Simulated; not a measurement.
# Structure search for Hf2C5

Level of theory: DFT PBE, scalar-relativistic, plane waves, PAW. All cells share a 420 eV cutoff and Γ-centred k meshes spaced at most about 0.3 Å⁻¹ (about 0.25 or finer for metals, 2π included). No spin polarisation.

Energies over the elements count from the elements' standard structures at the same level, with no fitted energy shifts.

Temperature and zero-point effects are left out. Larger cells and other orderings weren't all tried, so the list isn't exhaustive. These runs have no spin–orbit coupling, which can matter for Hf. The reference form of C is held partly by dispersion forces, which this level lacks.

Invented guesses were relaxed alike, and ends that match in structure were merged. ΔE counts from the first row. Coordination counts C atoms around Hf (those within 1.25 times the shortest such distance or 1.15 times the sum of covalent radii, 1.27 where that leaves under three; a plus sign parts nearer from farther groups; a slash parts the counts of unlike sites). The ends were matched against large subsets of the Crystallography Open Database and the Materials Project, so a missing match doesn't prove that a structure is unreported.

```json
{"#": "1", "reached from": "Ta2O5 type (C2)", "type and space group": "C2 (No. 5)", "atoms": "7", "Å³/atom": "12.0", "coordination": "Hf 8", "ΔE (meV/atom)": "0", "gap on mesh (eV)": "0.00", "in databases": "no match"}
{"#": "2", "reached from": "a cell proposed by chemical analogy", "type and space group": "Pmmm (No. 47)", "atoms": "14", "Å³/atom": "10.8", "coordination": "Hf 4+6/8+2", "ΔE (meV/atom)": "324", "gap on mesh (eV)": "0.00", "in databases": "no match"}
{"#": "3", "reached from": "Rb2Te5 type (C2/m)", "type and space group": "C2/m (No. 12)", "atoms": "7", "Å³/atom": "10.6", "coordination": "Hf 10", "ΔE (meV/atom)": "416", "gap on mesh (eV)": "0.00", "in databases": "no match"}
```

The lowest: Space group C2 (No. 5), monoclinic, a = 4.834 Å, b = 4.669 Å, c = 7.543 Å, β = 100.2°. Hf has 5 C at 2.19–2.35 Å, 1 C at 2.49 Å, 1 C at 2.64 Å, 1 C at 2.85 Å, 8 Hf at 3.17–3.36 Å and 2 C at 3.23–3.26 Å; C on a site of symmetry 1 is surrounded by 1 C at 1.44 Å, 1 Hf at 2.19 Å, 3 Hf at 2.33–2.35 Å and 1 Hf at 2.49 Å; around C on a second site of symmetry 1 lie 1 C at 1.31 Å, 1 C at 1.44 Å, 1 Hf at 2.29 Å, 1 C at 2.62 Å, 1 Hf at 2.64 Å and 1 Hf at 2.85 Å; around C on a site of symmetry 2 lie 2 C at 1.31 Å. Its energy over the elements is +0.04 eV/atom. The separate elements lie lower, so it is unstable against them. An observed structure of this formula, if there is one, may be missing.

```cif
data_structure
_symmetry_space_group_name_H-M 'C2'
_symmetry_Int_Tables_number 5
_cell_length_a 4.8342
_cell_length_b 4.6689
_cell_length_c 7.5429
_cell_angle_alpha 90.000
_cell_angle_beta 100.242
_cell_angle_gamma 90.000
_cell_volume 167.53
loop_
_atom_site_label
_atom_site_type_symbol
_atom_site_symmetry_multiplicity
_atom_site_Wyckoff_symbol
_atom_site_fract_x
_atom_site_fract_y
_atom_site_fract_z
_atom_site_occupancy
Hf1 Hf 4 c 0.78601 0.61716 0.14470 1
C1 C 4 c 0.72705 0.61672 0.84944 1
C2 C 4 c 0.95153 0.14336 0.32363 1
C3 C 2 b 0.00000 0.13652 0.50000 1
```

The second: Space group Pmmm (No. 47), orthorhombic, a = 4.186 Å, b = 4.973 Å, c = 7.261 Å. Around Hf on its first site lie 8 C at 2.53–2.63 Å, 1 Hf at 2.85 Å and 2 C at 2.87 Å; around Hf on its second site lie 4 C at 2.40–2.48 Å, 1 Hf at 2.67 Å and 6 C at 2.82–2.96 Å; C on a site of symmetry mmm is surrounded by 4 Hf at 2.53 Å, 4 Hf at 2.82 Å and 4 C at 3.25 Å; C on a site of symmetry 2mm is surrounded by 3 C at 1.42 Å and 2 Hf at 2.40 Å; 3 more sites not described. Counting C atoms around Hf, the first has Hf 8 and the second has Hf 4+6/8+2. The first holds C–C units of three or more atoms (shortest 1.31 Å); the second holds C–C nets (shortest 1.40 Å). Cells relaxed within their symmetry can be saddle points.

```yaml
crystal:
  lattice:
    - [4.18553, 0.00000, 0.00000]
    - [0.00000, 4.97308, 0.00000]
    - [0.00000, 0.00000, 7.26067]
  atoms:
    - { symbol: Hf, position: [0.00000, 0.00000, 0.69614] }
    - { symbol: Hf, position: [0.00000, 0.00000, 0.30386] }
    - { symbol: Hf, position: [0.50000, 0.50000, 0.68356] }
    - { symbol: Hf, position: [0.50000, 0.50000, 0.31644] }
    - { symbol: C, position: [0.50000, 0.00000, 0.50000] }
    - { symbol: C, position: [0.66975, 0.50000, 0.00000] }
    - { symbol: C, position: [0.83170, 0.75101, 0.00000] }
    - { symbol: C, position: [0.66729, 0.00000, 0.00000] }
    - { symbol: C, position: [0.83170, 0.24899, 0.00000] }
    - { symbol: C, position: [0.33271, 0.00000, 0.00000] }
    - { symbol: C, position: [0.16830, 0.75101, 0.00000] }
    - { symbol: C, position: [0.33026, 0.50000, 0.00000] }
    - { symbol: C, position: [0.16830, 0.24899, 0.00000] }
    - { symbol: C, position: [0.00000, 0.50000, 0.50000] }
```

Some structure types and database cells were kept out of the candidates from the start, so a known form may be missing.
